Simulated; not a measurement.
# The perfect (5,0) C nanotube

What gap, if any, does the (5,0) C nanotube have, and how does it change with the functional and under strain?

Main program and level: unnamed code; DFT PBE, plane waves, PAW; relaxation of a wire's period, in the first sound run; inputs show where later runs differ.

### 1. The starting structure

The cell holds 20 atoms: 20 C. Cell: a = 10.714 Å, b = 10.523 Å, c = 4.260 Å, α = 90.0°, β = 90.0°, γ = 90.0°. Vacuum lies along a and b. The structure's axis is c.

### 2. The relaxed wire

Band widths follow the bond lengths, so the wire is relaxed first. The atoms and the third cell vector are free; the box across stays fixed as vacuum. A Fermi-Dirac smearing is set since the result may be a metal. The pressure printed is a third of the stress's trace over the whole box, vacuum included; only the stress along the axis is relaxed.

File input.yaml:

```yaml
crystal:
  lattice:
    - [10.714, 0.0, 0.0]
    - [0.0, 10.523, 0.0]
    - [0.0, 0.0, 4.26]
  atoms:
    - { symbol: C, position: [0.352230287, 0.60931751, 0.0] }
    - { symbol: C, position: [0.352230287, 0.390668146, 0.0] }
    - { symbol: C, position: [0.556471073, 0.67688388, 0.0] }
    - { symbol: C, position: [0.556471073, 0.323101777, 0.0] }
    - { symbol: C, position: [0.68269882, 0.499992828, 0.0] }
    - { symbol: C, position: [0.352230287, 0.60931751, 0.333333333] }
    - { symbol: C, position: [0.352230287, 0.390668146, 0.333333333] }
    - { symbol: C, position: [0.556471073, 0.67688388, 0.333333333] }
    - { symbol: C, position: [0.556471073, 0.323101777, 0.333333333] }
    - { symbol: C, position: [0.68269882, 0.499992828, 0.333333333] }
    - { symbol: C, position: [0.317341796, 0.499992828, 0.5] }
    - { symbol: C, position: [0.443569543, 0.67688388, 0.5] }
    - { symbol: C, position: [0.443569543, 0.323101777, 0.5] }
    - { symbol: C, position: [0.647810329, 0.60931751, 0.5] }
    - { symbol: C, position: [0.647810329, 0.390668146, 0.5] }
    - { symbol: C, position: [0.317341796, 0.499992828, 0.833333333] }
    - { symbol: C, position: [0.443569543, 0.67688388, 0.833333333] }
    - { symbol: C, position: [0.443569543, 0.323101777, 0.833333333] }
    - { symbol: C, position: [0.647810329, 0.60931751, 0.833333333] }
    - { symbol: C, position: [0.647810329, 0.390668146, 0.833333333] }
kpoints:
  mp_grid: { grid: [1, 1, 19] }
scf:
  occupations: { method: fermi_dirac, width: 0.05 }
hamiltonian:
  xc: pbe
relax:
  cell: { fix: [a, b, alpha, beta, gamma] }
  max_steps: 60
```

The run is started by

```console
> dft run input.yaml --threads 8 --pin off --max-ram 16384MiB --backend cpu --events-out ev --progress --plain --runs-dir out
```

Numbers of over 12 decimals in the logs are rounded to 6 here.

Log:

```text
Engine: dft, x86_64-unknown-linux-gnu
Pseudopotentials: kind: paw
Pseudopotential: C, paw, valence charge 4, recommended cutoff 420 eV (normal), C.paw
Functional definition: PBE
  parameter kappa = 0.804
  parameter beta = 0.066725
  exchange = pbe_x(kappa = kappa, mu = beta*pi^2/3)
  correlation = pbe_c(beta = beta)
Crystal: 20 atoms, lattice volume = 480.287 Å³
Basis set: ecut = 420 eV, 9351 PW (Γ), exchange–correlation on 144×144×60 points (8 copies of the dense FFT grid, shifted against one another)
Bands: 60, of which v1, the nominal top of the filled ones, is band 40 counted from 1 (39 counted from 0)
Symmetry: 8 space group operations
Space group: Pmma (ITA 51), of the structure as read, at distance tolerance 7.8e-5 Å
k-points: 10 of 19
Non-local potential: C, projectors of the file, l = 0: 2, l = 1: 2, l = 2: 1
PAW form: soft (Blöchl's): semilocal exchange-correlation on the pseudo side does not see the compensation charge
PAW one-centre angular grid: C, 110 points (default); XC on 64 Gauss nodes
Initial density: superposition of atomic densities (neutral atoms: chi_scale 0, normalization atom), corrected by the library's trained network
Initial wavefunctions: pseudopotential atomic-orbital guess
Functional: x = pbe(κ = 0.804, μ = 0.219515), c = pbe(β = 0.066725)
SCF iter   1: F=—  HF=-5007.766512 eV  |F-HF|=—  |Δ(HF+E_count)|=         —  Δρ=6.27e-3  dr2=9.42e-2  ethr=1.77e-3  ⟨swp⟩=15.2  Hψ=4511  notcnv=0  defer=49
preconditioner: auto → LDOS  [metal: Δε(μ)=0.110 eV  Ē_g=14.129 eV  σ=0.050 eV  W_gap=0.48  n_scr=78 (ndim 8)  ℏωp=15.2 eV  f_vac=0.612  D(μ)=4.12/eV (n_scr^D=12)  β→1.0]
SCF iter   2: F=—  HF=-5007.791008 eV  |F-HF|=—  |Δ(HF+E_count)|=   2.45e-2  Δρ=9.54e-4  dr2=4.72e-3  ethr=1.18e-4  ⟨swp⟩=2.8  Hψ=1207  notcnv=0  defer=120
SCF iter   3: F=—  HF=-5007.790625 eV  |F-HF|=—  |Δ(HF+E_count)|=   3.84e-4  Δρ=2.28e-4  dr2=1.77e-4  ethr=5.90e-6  ⟨swp⟩=2.0  Hψ=918  notcnv=0  defer=120
SCF iter   4: F=—  HF=-5007.790664 eV  |F-HF|=—  |Δ(HF+E_count)|=   3.96e-5  Δρ=5.35e-5  dr2=2.25e-5  ethr=2.21e-7  ⟨swp⟩=2.0  Hψ=890  notcnv=0  defer=120
SCF iter   5: F=—  HF=-5007.790881 eV  |F-HF|=—  |Δ(HF+E_count)|=   2.17e-4  Δρ=1.48e-5  dr2=1.58e-6  ethr=2.81e-8  ⟨swp⟩=2.1  Hψ=848  notcnv=0  defer=120
SCF iter   6: F=-5007.790881 eV  HF=-5007.790881 eV  |F-HF|=1.54e-8  |Δ(HF+E_count)|=   2.23e-7  Δρ=2.47e-6  dr2=2.74e-8  ethr=1.25e-10  ⟨swp⟩=3.8  Hψ=2303  notcnv=0
SCF 1 converged in 6 iterations: F = -5007.790881 eV  dr2 = 2.74e-8
  greatest PAW one-centre occupation: 0.680 electrons in one spin orbital (limit 2), on the C atom at site 10 (counted from 0), in its partial waves of l = 0
relax step   1: F+E_penalty+E_count = -5007.79088054 eV  Δ(F+E_penalty+E_count) = +0.000e0 eV  max|allowed force component| = 1.278e0 eV/Å  Δτ_max = 0.0000 Å  P = +6.223 GPa  Ω = 480.287 Å³  fix = [a, b, alpha, beta, gamma]  reactions: a +7.997, b +8.002 GPa  (6 SCF iters, dr2 threshold 1.00e-7 eV, accepted)
Crystal: 20 atoms, lattice volume = 480.043 Å³
Basis set: ecut = 420 eV, 9343 PW (Γ), exchange–correlation on 144×144×60 points (8 copies of the dense FFT grid, shifted against one another)
Initial density: handed on by an earlier stage of this run
Initial wavefunctions: those handed on with the density
iter 1 solved again at ethr=9.16e-4 eV; its pass at ethr=3.10e-3 eV (dr2=7.33e-1 eV) is discarded
SCF iter   1: F=—  HF=-5008.859372 eV  |F-HF|=—  |Δ(HF+E_count)|=         —  Δρ=1.27e-2  dr2=7.01e-1  ethr=9.16e-4  ⟨swp⟩=3.4  Hψ=2629  notcnv=0
preconditioner: auto → LDOS  [metal: Δε(μ)=0.085 eV  Ē_g=13.691 eV  σ=0.050 eV  W_gap=0.39  n_scr=78 (ndim 8)  ℏωp=15.2 eV  f_vac=0.598  D(μ)=5.04/eV (n_scr^D=20)  β→1.0]
SCF iter   2: F=—  HF=-5008.755542 eV  |F-HF|=—  |Δ(HF+E_count)|=   1.04e-1  Δρ=6.54e-3  dr2=3.55e-1  ethr=8.76e-4  ⟨swp⟩=4.1  Hψ=1634  notcnv=0  defer=41
SCF iter   3: F=—  HF=-5008.657865 eV  |F-HF|=—  |Δ(HF+E_count)|=   9.77e-2  Δρ=7.58e-4  dr2=1.50e-3  ethr=4.44e-4  ⟨swp⟩=2.7  Hψ=993  notcnv=0  defer=79
SCF iter   4: F=—  HF=-5008.658350 eV  |F-HF|=—  |Δ(HF+E_count)|=   4.86e-4  Δρ=1.18e-4  dr2=7.40e-5  ethr=1.88e-6  ⟨swp⟩=2.0  Hψ=1006  notcnv=0  defer=106
SCF iter   5: F=—  HF=-5008.658388 eV  |F-HF|=—  |Δ(HF+E_count)|=   3.75e-5  Δρ=2.35e-5  dr2=4.33e-6  ethr=9.25e-8  ⟨swp⟩=2.0  Hψ=820  notcnv=0  defer=106
SCF iter   6: F=-5008.658388 eV  HF=-5008.658388 eV  |F-HF|=1.60e-8  |Δ(HF+E_count)|=   1.02e-7  Δρ=5.57e-6  dr2=1.80e-7  ethr=2.50e-9  ⟨swp⟩=5.0  Hψ=2072  notcnv=0
SCF 2 converged in 6 iterations: F = -5008.658388 eV  dr2 = 1.80e-7
  greatest PAW one-centre occupation: 0.672 electrons in one spin orbital (limit 2), on the C atom at site 15 (counted from 0), in its partial waves of l = 0
relax step   2: F+E_penalty+E_count = -5008.65838765 eV  Δ(F+E_penalty+E_count) = -8.675e-1 eV  max|allowed force component| = 7.747e-1 eV/Å  Δτ_max = 0.0527 Å  P = +2.152 GPa  Ω = 480.043 Å³  energy of the carried Pulay correction = +3.055e-4 eV  fix = [a, b, alpha, beta, gamma]  reactions: a +2.876, b +2.879 GPa  (6 SCF iters, dr2 threshold 2.00e-6 eV, accepted)
Crystal: 20 atoms, lattice volume = 480.181 Å³
iter 1 solved again at ethr=2.39e-4 eV; its pass at ethr=3.10e-3 eV (dr2=1.91e-1 eV) is discarded
SCF iter   1: F=—  HF=-5008.877261 eV  |F-HF|=—  |Δ(HF+E_count)|=         —  Δρ=6.55e-3  dr2=1.87e-1  ethr=2.39e-4  ⟨swp⟩=4.0  Hψ=2599  notcnv=0
preconditioner: auto → LDOS  [metal: Δε(μ)=0.076 eV  Ē_g=13.636 eV  σ=0.050 eV  W_gap=0.36  n_scr=78 (ndim 8)  ℏωp=15.2 eV  f_vac=0.594  D(μ)=5.47/eV (n_scr^D=20)  β→1.0]
SCF iter   2: F=—  HF=-5008.843224 eV  |F-HF|=—  |Δ(HF+E_count)|=   3.40e-2  Δρ=3.28e-3  dr2=8.66e-2  ethr=2.34e-4  ⟨swp⟩=4.6  Hψ=1416  notcnv=0  defer=2
SCF iter   3: F=—  HF=-5008.821083 eV  |F-HF|=—  |Δ(HF+E_count)|=   2.21e-2  Δρ=3.83e-4  dr2=4.81e-4  ethr=1.08e-4  ⟨swp⟩=3.1  Hψ=1090  notcnv=0
SCF iter   4: F=—  HF=-5008.821408 eV  |F-HF|=—  |Δ(HF+E_count)|=   3.25e-4  Δρ=7.14e-5  dr2=2.64e-5  ethr=6.02e-7  ⟨swp⟩=2.0  Hψ=1168  notcnv=0  defer=17
SCF iter   5: F=—  HF=-5008.821425 eV  |F-HF|=—  |Δ(HF+E_count)|=   1.76e-5  Δρ=1.56e-5  dr2=2.40e-6  ethr=2.50e-9  ⟨swp⟩=5.0  Hψ=2191  notcnv=0
SCF iter   6: F=-5008.821425 eV  HF=-5008.821425 eV  |F-HF|=1.82e-8  |Δ(HF+E_count)|=   1.19e-7  Δρ=3.84e-6  dr2=7.42e-8  ethr=2.50e-9  ⟨swp⟩=4.0  Hψ=1760  notcnv=0
SCF 3 converged in 6 iterations: F = -5008.821425 eV  dr2 = 7.42e-8
  greatest PAW one-centre occupation: 0.668 electrons in one spin orbital (limit 2), on the C atom at site 10 (counted from 0), in its partial waves of l = 0
[...]
relax step  14: F+E_penalty+E_count = -5008.83062306 eV  Δ(F+E_penalty+E_count) = -6.786e-5 eV  max|allowed force component| = 1.908e-2 eV/Å  Δτ_max = 0.0011 Å  P = -0.005 GPa  Ω = 480.254 Å³  energy of the carried Pulay correction = +4.174e-5 eV  fix = [a, b, alpha, beta, gamma]  reactions: a -0.021, b -0.003 GPa  (10 SCF iters, accepted)
relax step  15: F+E_penalty+E_count = -5008.83075906 eV  Δ(F+E_penalty+E_count) = -1.360e-4 eV  max|allowed force component| = 7.129e-3 eV/Å  Δτ_max = 0.0056 Å  P = +0.003 GPa  Ω = 480.221 Å³  energy of the carried Pulay correction = +8.261e-5 eV  fix = [a, b, alpha, beta, gamma]  reactions: a -0.023, b -0.010 GPa  (6 SCF iters, dr2 threshold 2.27e-8 eV, accepted)
relax step  16: F+E_penalty+E_count = -5008.83046861 eV  Δ(F+E_penalty+E_count) = +2.904e-4 eV  max|allowed force component| = 1.479e-2 eV/Å  Δτ_max = 0.0123 Å  P = -0.098 GPa  Ω = 480.417 Å³  energy of the carried Pulay correction = -1.633e-4 eV  fix = [a, b, alpha, beta, gamma]  (8 SCF iters, rejected (line search))
relax step  17: F+E_penalty+E_count = -5008.83079908 eV  Δ(F+E_penalty+E_count) = -4.002e-5 eV  max|allowed force component| = 4.212e-3 eV/Å  Δτ_max = 0.0059 Å  P = -0.003 GPa  Ω = 480.252 Å³  energy of the carried Pulay correction = +4.362e-5 eV  fix = [a, b, alpha, beta, gamma]  reactions: a -0.022, b +0.000 GPa  (8 SCF iters, accepted)
Initial wavefunctions: pseudopotential atomic-orbital guess (no wavefunctions were taken with the density)
iter 1 solved again at ethr=6.66e-7 eV; its pass at ethr=3.10e-3 eV (dr2=5.33e-4 eV) is discarded
SCF iter   1: F=—  HF=-5008.830638 eV  |F-HF|=—  |Δ(HF+E_count)|=         —  Δρ=2.04e-6  dr2=1.20e-8  ethr=6.66e-7  ⟨swp⟩=7.9  Hψ=6236  notcnv=0  defer=2
eigensolver tolerance schedule: the retry pair's looser diagonalisation over-reported the residual by 44345.93 of it (diagonalisation noise at an unbounded share of the residual, at the tolerance the schedule requests for it); recorded, not acted on — ethr = c·dr2/N_el stays at c = 1.0e-1
preconditioner: auto → LDOS  [metal: Δε(μ)=0.024 eV  Ē_g=13.688 eV  σ=0.050 eV  W_gap=0.12  n_scr=78 (ndim 8)  ℏωp=15.2 eV  f_vac=0.595  D(μ)=4.45/eV (n_scr^D=12)  β→1.0]
SCF iter   2: F=—  HF=-5008.830776 eV  |F-HF|=—  |Δ(HF+E_count)|=   1.38e-4  Δρ=2.22e-6  dr2=2.29e-8  ethr=1.50e-11  ⟨swp⟩=4.1  Hψ=1714  notcnv=0  defer=1
SCF iter   3: F=—  HF=-5008.830776 eV  |F-HF|=—  |Δ(HF+E_count)|=   2.71e-9  Δρ=1.13e-6  dr2=3.04e-9  ethr=1.50e-11  ⟨swp⟩=2.0  Hψ=802  notcnv=0  defer=1
SCF iter   4: F=—  HF=-5008.830776 eV  |F-HF|=—  |Δ(HF+E_count)|=  4.04e-10  Δρ=7.70e-7  dr2=1.77e-9  ethr=3.79e-12  ⟨swp⟩=1.0  Hψ=546  notcnv=0  defer=1
SCF iter   5: F=—  HF=-5008.830776 eV  |F-HF|=—  |Δ(HF+E_count)|=  1.06e-10  Δρ=3.35e-7  dr2=3.38e-10  ethr=2.21e-12  ⟨swp⟩=2.0  Hψ=851  notcnv=0  defer=1
SCF iter   6: F=-5008.830776 eV  HF=-5008.830776 eV  |F-HF|=5.73e-11  |Δ(HF+E_count)|=  2.55e-11  Δρ=2.31e-7  dr2=1.64e-10  ethr=1.00e-12  ⟨swp⟩=4.0  Hψ=1693  notcnv=0
SCF 18 converged in 6 iterations: F = -5008.830776 eV  dr2 = 1.64e-10
relax step  18: F+E_penalty+E_count = -5008.83077576 eV  Δ(F+E_penalty+E_count) = +2.332e-5 eV  max|allowed force component| = 4.202e-3 eV/Å  Δτ_max = 0.0000 Å  P = +0.003 GPa  Ω = 480.252 Å³  fix = [a, b, alpha, beta, gamma]  reactions: a -0.002, b +0.010 GPa  stress off target by 1.51e-3 GPa on what of the cell is left free  SCF on the basis re-selected at this cell (its energy is not comparable with the rows above)  (6 SCF iters)
basis re-selected at this cell: Δ(F+E_penalty+E_count) = +2.332e-5 eV, ΔP = +0.006 GPa vs the last step (what re-selecting the basis moved, of the pressure what is left beyond the Pulay correction that the steps carried, after the strain that the cell walked since its last selection, with what the two solves' SCF thresholds leave and, on support functions, any second-order correction that the steps lacked; it is no m [...]
SCF converged after 6 iterations
Free energy (F): -5008.830776 eV
Harris-Foulkes:  -5008.830776 eV  (|F-HF|=5.73e-11)
Internal energy: -5008.796517 eV  (E = F + TS)
E sigma→0 (E₀):  -5008.813647 eV
Entropy (-TS):   -0.034258 eV (-1.713 meV/atom)
Fermi energy:    -0.840216 eV
--- Per-component energies (eV) ---
  E_band       = -747.874016
  E_kinetic    = 1808.258676
  E_local      = -16195.947694  (includes V_loc(G=0)·N_el)
  E_nonlocal   = 544.180882
  E_hartree    = 7206.079821
  E_xc         = -955.356639
  E_vxc        = -1182.547995  (∫ρ·V_xc dr)
  E_paw        = -1985.208023  (= ΣΔE_a)
  E_vpaw       = -133.978684  (= ΣTr[D̂ρ^β])
  E_aug_tail   = 0.000154  (compensation charges beyond the density's cutoff)
  E_ewald      = 4569.196306
  E_smearing   = -0.034258  (= −TS)
  E_closure    = 0.000000  (closes the sum)
  Σ components = -5008.830776   (vs F -5008.830776, Δ=0.00e0)
--- Forces (eV/Å), atoms counted from 1 ---
  atom   1  C      0.00080944     0.00257917     0.00378971
  atom   2  C      0.00080944    -0.00257917     0.00378971
  atom   3  C      0.00287059     0.00279981    -0.00420209
  atom   4  C      0.00287059    -0.00279981    -0.00420209
  atom   5  C      0.00146612     0.00000000    -0.00156176
  atom   6  C      0.00080944     0.00257917    -0.00378971
  atom   7  C      0.00080944    -0.00257917    -0.00378971
  atom   8  C      0.00287059     0.00279981     0.00420209
  atom   9  C      0.00287059    -0.00279981     0.00420209
  atom  10  C      0.00146612     0.00000000     0.00156176
  atom  11  C     -0.00146612     0.00000000    -0.00156176
  atom  12  C     -0.00287059     0.00279981    -0.00420209
  atom  13  C     -0.00287059    -0.00279981    -0.00420209
  atom  14  C     -0.00080944     0.00257917     0.00378971
  atom  15  C     -0.00080944    -0.00257917     0.00378971
  atom  16  C     -0.00146612     0.00000000     0.00156176
  atom  17  C     -0.00287059     0.00279981     0.00420209
  atom  18  C     -0.00287059    -0.00279981     0.00420209
  atom  19  C     -0.00080944     0.00257917    -0.00378971
  atom  20  C     -0.00080944    -0.00257917    -0.00378971
  max |Σ_I F_I| component: 1.73e-18 eV/Å
--- Stress (GPa, compression-positive) ---
       -0.001792       0.000000       0.000000
        0.000000       0.010368       0.000000
        0.000000       0.000000       0.001511
  P = ⅓ Tr σ = 0.0034 GPa (0.034 kbar)
--- Relaxed structure (17 steps of the walk, 14 accepted, 1 SCFs on fresh bases) ---
  F+E_penalty+E_count = -5008.83077576 eV   max|allowed force component| = 4.202e-3 eV/Å   (the final SCF, on the basis selected at the relaxed cell)
  cell:  # Å, volume = 480.2521 Å³
    - [10.714, 0.0, 0.0]
    - [0.0, 10.523, 0.0]
    - [0.0, 0.0, 4.259691]
  atoms:
    - { symbol: C, position: [0.347238, 0.614425, 0.00156196] }
    - { symbol: C, position: [0.347238, 0.385575, 0.00156196] }
    - { symbol: C, position: [0.558958, 0.687401, 0.00203168] }
    - { symbol: C, position: [0.558958, 0.312599, 0.00203168] }
    - { symbol: C, position: [0.685859, 0.5, 0.000304533] }
    - { symbol: C, position: [0.347238, 0.614425, 0.331771] }
    - { symbol: C, position: [0.347238, 0.385575, 0.331771] }
    - { symbol: C, position: [0.558958, 0.687401, 0.331302] }
    - { symbol: C, position: [0.558958, 0.312599, 0.331302] }
    - { symbol: C, position: [0.685859, 0.5, 0.333029] }
    - { symbol: C, position: [0.314181, 0.5, 0.500305] }
    - { symbol: C, position: [0.441083, 0.687401, 0.502032] }
    - { symbol: C, position: [0.441083, 0.312599, 0.502032] }
    - { symbol: C, position: [0.652802, 0.614425, 0.501562] }
    - { symbol: C, position: [0.652802, 0.385575, 0.501562] }
    - { symbol: C, position: [0.314181, 0.5, 0.833029] }
    - { symbol: C, position: [0.441083, 0.687401, 0.831302] }
    - { symbol: C, position: [0.441083, 0.312599, 0.831302] }
    - { symbol: C, position: [0.652802, 0.614425, 0.831771] }
    - { symbol: C, position: [0.652802, 0.385575, 0.831771] }
```

It took 30 s on 8 threads of AMD EPYC 9R14 (Zen 4), shared host; peak memory 1.7 GiB.

Step by step:

```csv
step,energy less that of the first step (eV),largest force component (eV/Å),pressure (GPa),volume (Å³)
1,0.0000,1.2781,6.22,480.29
2,-0.8675,0.7747,2.15,480.04
3,-1.0305,0.2788,0.21,480.18
4,-1.0377,0.0801,-0.01,480.65
5,-1.0394,0.0208,0.07,479.94
6,-1.0393,0.0101,-0.01,480.28
7,-1.0393,0.0057,-0.03,480.30
8,-1.0394,0.0124,-0.04,480.32
9,-1.0388,0.1111,0.06,480.15
10,-1.0395,0.0063,-0.01,480.28
11,-1.0396,0.0142,0.00,480.26
12,-1.0397,0.0142,0.00,480.24
13,-1.0330,0.0829,-0.02,480.05
14,-1.0397,0.0191,-0.01,480.25
15,-1.0399,0.0071,0.00,480.22
16,-1.0396,0.0148,-0.10,480.42
17,-1.0399,0.0042,0.00,480.25
18*,-1.0399,0.0042,0.00,480.25
```

Relaxation steps marked * repeat the geometry before them on a plane-wave basis chosen anew for their cell, so energy and pressure can jump there. Relaxation steps 9, 13, 16 were tried and not accepted.

The run keeps the 8 symmetry operations that it works with, so distortions that break them were not tested.

```
cell as run  before  after  change
      c (Å)   4.260  4.260  -0.0 %
```

The atoms that moved most (Å, along periodic axes as changes of fractional coordinates times the final cell, across vacuum about the mean position):

| atom | dx | dy | dz | length |
| --- | --- | --- | --- | --- |
| C13 | -0.027 | -0.111 | 0.009 | 0.114 |
| C18 | -0.027 | -0.111 | -0.009 | 0.114 |
| C9 | 0.027 | -0.111 | -0.009 | 0.114 |
| C4 | 0.027 | -0.111 | 0.009 | 0.114 |
| C17 | -0.027 | 0.111 | -0.009 | 0.114 |
| C12 | -0.027 | 0.111 | 0.009 | 0.114 |
| C8 | 0.027 | 0.111 | -0.009 | 0.114 |
| C3 | 0.027 | 0.111 | 0.009 | 0.114 |

This step gave:

* energy at zero smearing: -5008.8136 eV
* cell length along the wire: 4.260 Å

The cell's length comes to 4.260 Å with spin left out.

(Continued in part 2 of 3.)

[Logs are printed without paths, hosts, clocks, repeated set-up lines and the standing remarks that a program may print on its own settings, such as how far it seeks lower states.]

[Hosts, paths, dates, database ids (printed as entryN), source tags and the programs' standing remarks are cut or masked in the printed files.]
